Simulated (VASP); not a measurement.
Wanted: the native input for a VASP 6.6.1 run.

* Task: work function
* Functional: r2SCAN
* Dispersion: rVV10
* Potentials or basis: VASP PAW PBE potentials, release 64 (Li_sv, F)
* Cutoff: 520 eV
* k mesh: 11 × 11 × 1
* Occupations: gaussian, width 0.03 eV
* Spin: no spin polarisation
* Dipole correction: yes
* Further INCAR settings: ALGO = Normal; EDIFF = 1e-06

The structure of LiF lies in POSCAR:

```
LiF                                     
1.0
    2.7987852500      0.0000000000      0.0000000000
    0.0000000000      2.7987852500      0.0000000000
    0.0000000000      0.0000000000     23.8952000000
  Li              F             
     6     6
Direct
     0.0000000000000000    0.0000000000000000    0.2941911447109899
     0.5000000000000000    0.5000000000000000    0.3752075584159313
     0.0000000000000000    0.0000000000000000    0.4585695338729585
     0.5000000000000000    0.5000000000000000    0.5414304661270415
     0.0000000000000000    0.0000000000000000    0.6247924415840683
     0.5000000000000000    0.5000000000000000    0.7058088552890101
     0.5000000000000000    0.5000000000000000    0.2916118903645853
     0.0000000000000000    0.0000000000000000    0.3756921718491715
     0.5000000000000000    0.5000000000000000    0.4584787789085140
     0.0000000000000000    0.0000000000000000    0.5415212210914863
     0.5000000000000000    0.5000000000000000    0.6243078281508287
     0.0000000000000000    0.0000000000000000    0.7083881096354145
```

The cell was built by a generator and needn't be a form met in nature.

One way to write it, as run:

INCAR

```
SYSTEM = LiF
  PREC = Accurate
  ENCUT = 520
  EDIFF = 1E-6
  ISMEAR = 0
  SIGMA = 0.03
  LREAL = .FALSE.
  LASPH = .TRUE.
  NELM = 80
  ALGO = Normal
  ISIF = 2
  LWAVE = .FALSE.
  LCHARG = .TRUE.
  LDIPOL = .TRUE.
  IDIPOL = 3
  DIPOL = 0.5 0.5 0.500
  METAGGA = R2SCAN
  LMIXTAU = .TRUE.
  LUSE_VDW = .TRUE.
  IVDW_NL = 2
  BPARAM = 11.95
  CPARAM = 0.0093
  LVHAR = .TRUE.
  LVACPOTAV = .TRUE.
  KPAR = 4
```

KPOINTS

```
Automatic mesh
0
G
  11 11 1
  0 0 0
```

Potentials or basis: VASP PAW PBE potentials, release 64 (Li_sv, F).

The run is started by

```bash
$ cat potpaw_PBE.64/Li_sv/POTCAR potpaw_PBE.64/F/POTCAR > POTCAR
$ mpirun -np 4 vasp_std > vasp.out
```

It gave:

* Largest force: 0.003 eV/Å
* Band gap on the k mesh: 7.74 eV, indirect (least direct gap 7.84 eV)
* Ionisation potential of the upper face: 8.11 eV

Caveat: the PAW data sets were made with another functional, which shifts forces and pressure a little.

Run time: 12 min on 4 MPI ranks on Intel(R) Xeon(R) 6975P-C (Granite Rapids), on a shared host, peak memory 0.77 GiB a rank.
